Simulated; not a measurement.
**ZnS2: further runs on a relaxed guess**

This session takes a relaxed cell of ZnS2 and sets out to see whether it has a gap, which orbitals make up the states near it and how charge is shared.

Computed with an electronic-structure code (DFT PBE, scalar-relativistic, plane waves, PAW, unless a step's input says otherwise).

1 further run of the same task is left out (set aside as unsound or not needed).

## Step 1: The system as given

Symmetry: P6/mmm, No. 191, hexagonal system. The conventional cell has a = 4.257 Å, b = 4.257 Å, c = 3.372 Å, α = 90.00°, β = 90.00°, γ = 120.00°. Around Zn (site symmetry 6/mmm) lie 12 S at 2.98 Å and 2 Zn at 3.37 Å. S (site symmetry -6m2) has 3 S at 2.46 Å and 6 Zn at 2.98 Å as nearest neighbours.

Coordinates:

```
CELL_PARAMETERS angstrom
4.25741 0.00000 0.00000
-2.12871 3.68703 0.00000
0.00000 0.00000 3.37193
ATOMIC_POSITIONS crystal
Zn 0.00000 0.00000 0.00000
S 0.33333 0.66667 0.50000
S 0.66667 0.33333 0.50000
```

It is the end of an earlier relaxation with the same method, from a database cell with other species swapped in; it needn't be the stable form of this composition. At a tolerance of 0.05 Å it has space group P6/mmm (No. 191); it has 17.64 Å³/atom, an uncorrected energy of +0.58 eV/atom over the elements.

## Step 2: Static run: bands, density of states and charges

The input, input.yaml:

```yaml
crystal:
  lattice:
    - [4.2574146942, 2.9e-09, 0.0]
    - [-2.1287073496, 3.6870292782, 0.0]
    - [0.0, 0.0, 3.3719298935]
  atoms:
    - { symbol: Zn, position: [0.0, 0.0, 0.0] }
    - { symbol: S, position: [0.3333333333, 0.6666666667, 0.5] }
    - { symbol: S, position: [0.6666666667, 0.3333333333, 0.5] }
basis:
  ecutwfc: 420
kpoints:
  mp_grid: { grid: [12, 12, 14] }
  band_path:
    path:
      - [[0.0, 0.0, 0.0], [0.5, 0.0, 0.0], [0.33333333, 0.33333333, 0.0], [0.0, 0.0, 0.0], [0.0, 0.0, 0.5], [0.5, 0.0, 0.5], [0.33333333, 0.33333333, 0.5], [0.0, 0.0, 0.5]]
      - [[0.5, 0.0, 0.5], [0.5, 0.0, 0.0]]
      - [[0.33333333, 0.33333333, 0.5], [0.33333333, 0.33333333, 0.0]]
    npoints: 14
hamiltonian:
  xc: pbe
scf:
  occupations: { method: gaussian, width: 0.1 }
  n_extra_bands: 7
output:
  forces: true
  stress: true
  eigenvalues: true
  populations: true
  dos: { projected: true, de: 0.02, nscf_kmesh: { grid: [15, 15, 17] } }
  bader: true
  write_density: true
  write_potential: true
  elf: true
  volumetric_format: npy
```

Started as:

```bash
$ dft run input.yaml --threads 1 --pin off --max-ram 2560MiB --backend cpu --events-out ev --progress --plain --runs-dir out
```

Log:

```text
Warning: RAYON_NUM_THREADS=1 ignored (pool sized by the plan → 1); use --threads N
scf.n_extra_bands = 7 over 12 filled bands (N_el = 24.0): the run solves 19 bands
Engine: dft, aarch64-unknown-linux-gnu
Pseudopotentials: kind: paw
Pseudopotential: Zn, paw, valence charge 12, recommended cutoff 420 eV (normal), Zn.paw
Pseudopotential: S, paw, valence charge 6, recommended cutoff 420 eV (normal), S.paw
Functional definition: PBE
  parameter kappa = 0.804
  parameter beta = 0.06672455060314922
  exchange = pbe_x(kappa = kappa, mu = beta*pi^2/3)
  correlation = pbe_c(beta = beta)
Crystal: 3 atoms, lattice volume = 52.930 Å³
Basis set: ecut = 420 eV, 1013 PW (Γ), exchange–correlation on 60×60×48 points (8 copies of the dense FFT grid, shifted against one another)
Bands: 19, of which v1, the nominal top of the filled ones, is band 12 counted from 1 (11 counted from 0)
Symmetry: 24 space group operations
Space group: P6/mmm (ITA 191), of the structure as read, at distance tolerance 3.8e-5 Å
k-points: 152 of 2016
Non-local potential: Zn, projectors of the file, l = 0: 2, l = 1: 2, l = 2: 3, l = 3: 1
Non-local potential: S, projectors of the file, l = 0: 2, l = 1: 2, l = 2: 2
PAW form: soft (Blöchl's): semilocal exchange-correlation on the pseudo side does not see the compensation charge
PAW one-centre angular grid: Zn, 590 points (default); XC on 64 Gauss nodes
PAW one-centre angular grid: S, 110 points (default); XC on 64 Gauss nodes
Initial density: superposition of atomic densities (neutral atoms: chi_scale 0, normalization atom), corrected by the library's trained network
Initial wavefunctions: pseudopotential atomic-orbital guess
Functional: x = pbe(κ = 0.804, μ = 0.2195149727645171), c = pbe(β = 0.06672455060314922)
SCF iter   1: F=—  HF=-5121.410216 eV  |F-HF|=—  |Δ(HF+E_count)|=         —  Δρ=3.94e-3  dr2=5.38e-3  ethr=1.77e-3  ⟨swp⟩=6.6  Hψ=14936  notcnv=0  defer=10
preconditioner: auto → none  [metal: Δε(μ)=0.035 eV  Ē_g=11.976 eV  σ=0.100 eV  W_gap=0.19  n_scr=8 (ndim 8)  ℏωp=25.0 eV  f_vac=0.000  D(μ)=1.51/eV (n_scr^D=8)  sad-step TF]
SCF iter   2: F=—  HF=-5121.409660 eV  |F-HF|=—  |Δ(HF+E_count)|=   5.56e-4  Δρ=2.21e-3  dr2=2.40e-3  ethr=2.24e-5  ⟨swp⟩=1.5  Hψ=4647  notcnv=0  defer=52
SCF iter   3: F=—  HF=-5121.410089 eV  |F-HF|=—  |Δ(HF+E_count)|=   4.29e-4  Δρ=1.95e-3  dr2=1.03e-3  ethr=9.98e-6  ⟨swp⟩=2.0  Hψ=4263  notcnv=0  defer=53
SCF iter   4: F=—  HF=-5121.409536 eV  |F-HF|=—  |Δ(HF+E_count)|=   5.53e-4  Δρ=3.16e-4  dr2=3.72e-5  ethr=4.30e-6  ⟨swp⟩=2.0  Hψ=3641  notcnv=0  defer=53
SCF iter   5: F=—  HF=-5121.409554 eV  |F-HF|=—  |Δ(HF+E_count)|=   1.83e-5  Δρ=1.84e-4  dr2=1.36e-5  ethr=1.55e-7  ⟨swp⟩=2.0  Hψ=4408  notcnv=0  defer=53
SCF iter   6: F=—  HF=-5121.409549 eV  |F-HF|=—  |Δ(HF+E_count)|=   4.89e-6  Δρ=4.84e-5  dr2=8.99e-7  ethr=5.65e-8  ⟨swp⟩=2.0  Hψ=4435  notcnv=0  defer=53
SCF iter   7: F=-5121.409549 eV  HF=-5121.409549 eV  |F-HF|=2.44e-8  |Δ(HF+E_count)|=   3.06e-7  Δρ=9.30e-6  dr2=3.00e-8  ethr=4.17e-10  ⟨swp⟩=9.8  Hψ=20379  notcnv=0
SCF 1 converged in 7 iterations: F = -5121.409549 eV  dr2 = 3.00e-8
NSCF: frozen V_eff on 129 k-points
NSCF: frozen V_eff on 243 k-points
SCF converged after 7 iterations
Free energy (F): -5121.409549 eV
Harris-Foulkes:  -5121.409549 eV  (|F-HF|=2.44e-8)
Internal energy: -5121.402260 eV  (E = F + TS)
E sigma→0 (E₀):  -5121.405905 eV
Entropy (-TS):   -0.007289 eV (-2.430 meV/atom)
Fermi energy:    8.135999 eV
--- Per-component energies (eV) ---
  E_band       = 41.353770
  E_kinetic    = 339.445088
  E_local      = -1955.585460  (includes V_loc(G=0)·N_el)
  E_nonlocal   = 675.084475
  E_hartree    = 808.074240
  E_xc         = -328.273167
  E_vxc        = -222.728864  (∫ρ·V_xc dr)
  E_paw        = -3030.559245  (= ΣΔE_a)
  E_vpaw       = -411.016130  (= ΣTr[D̂ρ^β])
  E_aug_tail   = -0.000361  (compensation charges beyond the density's cutoff)
  E_ewald      = -1629.587830
  E_smearing   = -0.007289  (= −TS)
  E_closure    = 0.000000  (closes the sum)
  Σ components = -5121.409549   (vs F -5121.409549, Δ=0.00e0)
--- Forces (eV/Å), atoms counted from 1 ---
  atom   1  Zn    -0.00000000    -0.00000000     0.00000000
  atom   2  S     -0.00000000     0.00000000     0.00000000
  atom   3  S      0.00000000     0.00000000     0.00000000
  max |Σ_I F_I| component: 3.70e-17 eV/Å
--- Stress (GPa, compression-positive) ---
       -0.023037      -0.000000       0.000000
       -0.000000      -0.023037       0.000000
        0.000000       0.000000      -0.000196
  P = ⅓ Tr σ = -0.0154 GPa (-0.154 kbar)
--- Band table (eV; the first three rows and the last of 152) ---
  k-point 0: bands = ["-7.6900", "-1.7464", "1.1076", "1.1076", "1.2580", "1.4497", "1.4497", "3.2047", "3.2047", "5.3698", "6.4076", "6.4076", "6.7446", "9.3382", "13.1626", "17.1906", "17.1906", "18.6161", "18.6161"]
  k-point 1: bands = ["-7.6602", "-1.7236", "1.1213", "1.1213", "1.2662", "1.4383", "1.4383", "3.2071", "3.2071", "4.8738", "6.4648", "6.4648", "7.1492", "9.1994", "13.3923", "16.9626", "16.9626", "18.1223", "18.1223"]
  k-point 2: bands = ["-7.5746", "-1.6585", "1.1598", "1.1598", "1.2857", "1.4071", "1.4071", "3.2138", "3.2138", "4.0084", "6.6302", "6.6302", "7.7856", "8.8309", "13.9680", "16.3620", "16.3620", "17.1812", "17.1812"]
  k-point 151: bands = ["-4.9665", "-4.9665", "1.3424", "1.3424", "1.3663", "1.4298", "1.4298", "1.5256", "3.8684", "3.8684", "6.4544", "7.1842", "7.1842", "10.8068", "11.7605", "14.4508", "14.4508", "17.7859", "19.8874"]
--- Löwdin populations: 3 sites ---
  site symbol       q [e]
     0     Zn     11.0752
     1      S      6.2970
     2      S      6.2970
  spilling = 0.013780 (of n_electrons = 24.000000)
--- Bader charges: 3 sites ---
  site symbol  charge [e]  shift [e]
     0     Zn      0.6848     0.0000
     1      S     -0.3424     0.0000
     2      S     -0.3424     0.0000
  estimated error of the sums over rays = 1.4e-4 e
```

Run time: 33 s. Hardware: 1 thread of Arm Neoverse V1, shared host; peak memory 0.42 GiB.

Per atom:

```
atom  Löwdin electrons  Bader charge (e)  Bader volume (Å³)
 Zn1             11.08             +0.68               14.8
  S2              6.30             -0.34               19.0
  S3              6.30             -0.34               19.0
```

The Löwdin counts miss 0.33 of the 24 electrons, which the atomic orbitals do not span, so they are no charges.

From bands.tsv, the levels nearest the Fermi level at the path's corners, in eV from the Fermi level:

| point | band 9 | band 10 | band 11 | band 12 | band 13 | band 14 | band 15 | band 16 |
| --- | --- | --- | --- | --- | --- | --- | --- | --- |
| Γ | -4.93 | -2.77 | -1.73 | -1.73 | -1.39 | 1.20 | 5.03 | 9.05 |
| M | -5.44 | -1.40 | -0.47 | 0.79 | 1.30 | 2.08 | 4.20 | 5.70 |
| K | -1.66 | -1.66 | -0.90 | -0.90 | -0.12 | 3.37 | 5.03 | 5.03 |
| Γ | -4.93 | -2.77 | -1.73 | -1.73 | -1.39 | 1.20 | 5.03 | 9.05 |
| A | -4.87 | -4.87 | -1.10 | -0.28 | -0.28 | 2.94 | 3.17 | 5.22 |
| L | -5.13 | -4.14 | -3.85 | 0.09 | 1.26 | 2.33 | 2.77 | 4.16 |
| H | -4.27 | -4.27 | -1.68 | -0.95 | -0.95 | 2.67 | 3.62 | 6.32 |
| A | -4.87 | -4.87 | -1.10 | -0.28 | -0.28 | 2.94 | 3.17 | 5.22 |
| L | -5.13 | -4.14 | -3.85 | 0.09 | 1.26 | 2.33 | 2.77 | 4.16 |
| M | -5.44 | -1.40 | -0.47 | 0.79 | 1.30 | 2.08 | 4.20 | 5.70 |
| H | -4.27 | -4.27 | -1.68 | -0.95 | -0.95 | 2.67 | 3.62 | 6.32 |
| K | -1.66 | -1.66 | -0.90 | -0.90 | -0.12 | 3.37 | 5.03 | 5.03 |

Counts of states by energy window (eV from the Fermi level), total and by projection:

```
from  to  total  Zn 4s  Zn 3d  S 3p
  -8  -7   1.57   0.08   0.88  0.60
  -7  -6   9.45   0.06   8.65  0.67
  -6  -5   1.58   0.10   0.28  1.14
  -5  -4   1.46   0.12   0.06  1.12
  -4  -3   1.32   0.09   0.04  1.05
  -3  -2   1.22   0.08   0.02  1.01
  -2  -1   1.70   0.22   0.02  1.30
  -1   0   1.74   0.24   0.01  1.31
   0   1   1.42   0.29   0.00  0.98
   1   2   1.29   0.37   0.00  0.79
   2   3   1.08   0.16   0.00  0.82
   3   4   0.69   0.01   0.00  0.23
   4   5   1.47   0.01   0.00  0.08
   5   6   1.61   0.02   0.00  0.07
```

Below -8 eV lie 4 or so more states.

Density in a lattice plane of the grid's cell (edges 4.26 and 4.26 Å, at 0.500 of the third edge), which holds S.

Values in e/Å³, 12 rows by 12 columns:
```
0.08 0.09 0.12 0.23 0.42 0.62 0.62 0.42 0.22 0.12 0.09 0.08
0.09 0.12 0.25 0.56 0.91 1.02 0.93 0.54 0.24 0.12 0.09 0.09
0.13 0.23 0.56 0.96 0.80 0.83 1.03 0.55 0.23 0.14 0.12 0.12
0.23 0.42 0.91 0.80 0.25 0.80 0.93 0.43 0.24 0.23 0.24 0.22
0.36 0.62 1.02 0.83 0.80 1.02 0.62 0.38 0.43 0.55 0.54 0.42
0.44 0.62 0.93 1.03 0.93 0.62 0.44 0.62 0.93 1.03 0.93 0.62
0.36 0.42 0.54 0.55 0.43 0.38 0.62 1.02 0.80 0.83 1.02 0.62
0.23 0.22 0.24 0.23 0.24 0.43 0.93 0.80 0.25 0.80 0.91 0.42
0.13 0.12 0.12 0.14 0.23 0.55 1.03 0.83 0.80 0.96 0.56 0.23
0.09 0.09 0.09 0.12 0.24 0.54 0.93 1.02 0.91 0.56 0.25 0.12
0.08 0.08 0.09 0.12 0.22 0.42 0.62 0.62 0.42 0.23 0.12 0.09
0.08 0.08 0.09 0.13 0.23 0.36 0.44 0.36 0.23 0.13 0.09 0.08
```
Columns run along the first of these edges and rows up along the second, over one cell in 12 and 12 even steps from the bottom left corner. Atoms in the plane (fractional): S at (0.33, 0.67), S at (0.67, 0.33).

ELF in the same plane.

Ten even steps from ' ' (0.03) to '@' (0.79):
```
..........::::--==++********++==--::............
........::--++**%%%%@@@@@@%%##**==--::..........
......::==**%%@@@@@@@@@@@@@@@@##++--::..........
....::==##%%@@@@%%####%%@@@@@@##++--............
..::==##@@@@%%**==--==##@@@@@@**==::::..::::::..
::--**%%@@%%**::    ::##@@@@%%++--::::--------::
--==##@@@@##--    ..==%%@@%%**==--==++****++==--
==++%%@@@@**--..::++%%@@@@**====**##%%%%%%##**==
++**%%@@@@%%****##@@@@@@**++++##%%@@@@@@@@@@##++
++**%%@@@@@@@@@@@@@@%%**++**%%@@@@@@@@@@@@@@%%**
++++##@@@@@@@@@@%%##++++**@@@@@@##****%%@@@@%%**
====**##%%%%%%##**====**@@@@%%++::..--**@@@@%%++
----==++****++==--==**%%@@%%==..    --##@@@@##==
::::--------::::--++%%@@@@##::    ::**%%@@%%**--
....::::::..::::==**@@@@@@##==--==**%%@@@@##==::
..............--++##@@@@@@%%####%%@@@@%%##==::..
............::--++##@@@@@@@@@@@@@@@@%%**==::....
............::--==**##%%@@@@@@%%%%**++--::......
..............::--==++********++==--::::........
..............::----==++++++==----::............
```
Columns run along the first of these edges and rows up along the second, over one cell in 24 and 20 even steps from the bottom left corner. Atoms in the plane (fractional): S at (0.33, 0.67), S at (0.67, 0.33).

Both are smooth fields of the valence electrons: close to the nuclei they are not physical.

The highest ELF values outside the cores: 0.92 beside S, off the lines to its neighbours, 0.9 Å from S.

## Step 3: Changed: chi_scale 0.3

The input, input.yaml:

```yaml
crystal:
  lattice:
    - [4.2574146942, 2.9e-09, 0.0]
    - [-2.1287073496, 3.6870292782, 0.0]
    - [0.0, 0.0, 3.3719298935]
  atoms:
    - { symbol: Zn, position: [0.0, 0.0, 0.0] }
    - { symbol: S, position: [0.3333333333, 0.6666666667, 0.5] }
    - { symbol: S, position: [0.6666666667, 0.3333333333, 0.5] }
basis:
  ecutwfc: 420
kpoints:
  mp_grid: { grid: [12, 12, 14] }
hamiltonian:
  xc: pbe
scf:
  occupations: { method: gaussian, width: 0.1 }
  initial_density: { chi_scale: 0.3 }
output:
  forces: true
  eigenvalues: true
  stress: true
```

Started as:

```bash
$ dft run input.yaml --threads 1 --pin off --max-ram 2560MiB --backend cpu --events-out ev --progress --plain --runs-dir out
```

Log, cut to the lines that bear on the results:

```text
Warning: RAYON_NUM_THREADS=1 ignored (pool sized by the plan → 1); use --threads N
[...]
Pseudopotentials: kind: paw
Pseudopotential: Zn, paw, valence charge 12, recommended cutoff 420 eV (normal), Zn.paw
Pseudopotential: S, paw, valence charge 6, recommended cutoff 420 eV (normal), S.paw
Functional definition: PBE
[...]
Crystal: 3 atoms, lattice volume = 52.930 Å³
Basis set: ecut = 420 eV, 1013 PW (Γ), exchange–correlation on 60×60×48 points (8 copies of the dense FFT grid, shifted against one another)
Bands: 16, of which v1, the nominal top of the filled ones, is band 12 counted from 1 (11 counted from 0)
Symmetry: 24 space group operations
Space group: P6/mmm (ITA 191), of the structure as read, at distance tolerance 3.8e-5 Å
k-points: 152 of 2016
[...]
SCF iter   1: F=—  HF=-5127.585493 eV  |F-HF|=—  |Δ(HF+E_count)|=         —  Δρ=1.45e-1  dr2=1.69e1  ethr=3.10e-3  ⟨swp⟩=5.2  Hψ=12450  notcnv=0
[...]
SCF iter   9: F=-5121.409549 eV  HF=-5121.409549 eV  |F-HF|=1.64e-9  |Δ(HF+E_count)|=   4.75e-9  Δρ=2.28e-6  dr2=2.08e-9  ethr=2.87e-10  ⟨swp⟩=2.5  Hψ=8863  notcnv=0
[...]
SCF converged after 9 iterations
Free energy (F): -5121.409549 eV
[...]
E sigma→0 (E₀):  -5121.405905 eV
Entropy (-TS):   -0.007288 eV (-2.429 meV/atom)
Fermi energy:    8.135966 eV
[...]
--- Forces (eV/Å), atoms counted from 1 ---
  atom   1  Zn     0.00000000     0.00000000     0.00000000
  atom   2  S     -0.00000000     0.00000000     0.00000000
  atom   3  S      0.00000000    -0.00000000     0.00000000
[...]
--- Stress (GPa, compression-positive) ---
       -0.022791      -0.000000       0.000000
       -0.000000      -0.022791       0.000000
        0.000000       0.000000       0.000409
  P = ⅓ Tr σ = -0.0151 GPa (-0.151 kbar)
--- Band table (eV; the first three rows and the last of 152) ---
  k-point 0: bands = ["-7.6900", "-1.7464", "1.1074", "1.1074", "1.2577", "1.4494", "1.4494", "3.2047", "3.2047", "5.3697", "6.4076", "6.4076", "6.7446", "9.3382", "13.1626", "17.1906"]
[...]
```

It took 10 s on 1 thread of Arm Neoverse V1, shared host; peak memory 0.37 GiB.

```
    run     ending  energy change  pressure (GPa)  gap (eV)  force (eV/Å)  cycles  time
 step 2  converged              0             0.0      0.00          0.00       7  33 s
variant  converged   0.0 meV/atom             0.0      0.00          0.00       9  10 s
```

Same state: the changed start leaves the energy within 0.5 meV/atom.

## Step 4: Outcome

```
                 quantity                 value
                      gap          none (metal)
states at the Fermi level  1.67 per eV per cell
            Bader charges   Zn +0.68, S -0.34 e
```

It comes out metallic. Of the projected weight within 0.25 eV of the Fermi level, the largest part is S 3p (76 %). Charge transfer between the atoms is moderate (Bader charges up to 0.7 e). Spin polarisation is off in the runs that give these values; a magnetic solution could lie lower.
